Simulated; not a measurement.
Theory: DFT PBE, scalar-relativistic, plane waves, PAW. All cells share a 420 eV cutoff and Γ-centred k meshes spaced at most about 0.3 Å⁻¹ (about 0.25 or finer for metals, 2π included). No cell keeps a magnetic moment.

All energies are static (0 K, no zero-point motion).

Two forms of CdCo2Se3 were relaxed alike.

A.

```yaml
crystal:
  lattice:
    - [-2.14422, 2.14422, 6.64592]
    - [2.14422, -2.14422, 6.64592]
    - [2.14422, 2.14422, -6.64592]
  atoms:
    - { symbol: Cd, position: [0.00000, 0.00000, 0.00000] }
    - { symbol: Co, position: [0.67531, 0.67531, 0.00000] }
    - { symbol: Co, position: [0.32469, 0.32469, 0.00000] }
    - { symbol: Se, position: [0.75000, 0.25000, 0.50000] }
    - { symbol: Se, position: [0.25000, 0.75000, 0.50000] }
    - { symbol: Se, position: [0.50000, 0.50000, 0.00000] }
```

B.

```yaml
crystal:
  lattice:
    - [6.80630, 0.00000, 0.00000]
    - [-3.40315, 5.89443, 0.00000]
    - [0.00000, 0.00000, 2.92417]
  atoms:
    - { symbol: Cd, position: [0.00000, 0.00000, 0.50000] }
    - { symbol: Co, position: [0.66667, 0.33333, 0.50000] }
    - { symbol: Co, position: [0.33333, 0.66667, 0.50000] }
    - { symbol: Se, position: [0.00000, 0.50000, 0.00000] }
    - { symbol: Se, position: [0.50000, 0.50000, 0.00000] }
    - { symbol: Se, position: [0.50000, 0.00000, 0.00000] }
```

Task: Which would you expect to be lower, and how large is the difference?

Result: A is lower, by 200 meV/atom. A has space group I4/mmm (No. 139), 20.4 Å³/atom and no gap on its mesh; B has space group P6/mmm (No. 191), 19.6 Å³/atom and no gap. Counting Se atoms around Cd and Co (those within 1.25 times the shortest such distance or 1.15 times the sum of covalent radii; the shortest distance is added where it is long for a bond), A has Cd 4, Co 5 and B has Cd 12 from 3.7 Å, Co 6. The lower one is the more open, so pressure narrows the difference. Both come from invented guesses.

A magnetic state wasn't ruled out in cells without spin, among them P6/mmm. No Hubbard U is applied to the 3d shell of Co. Cells relaxed within their symmetry can be saddle points.
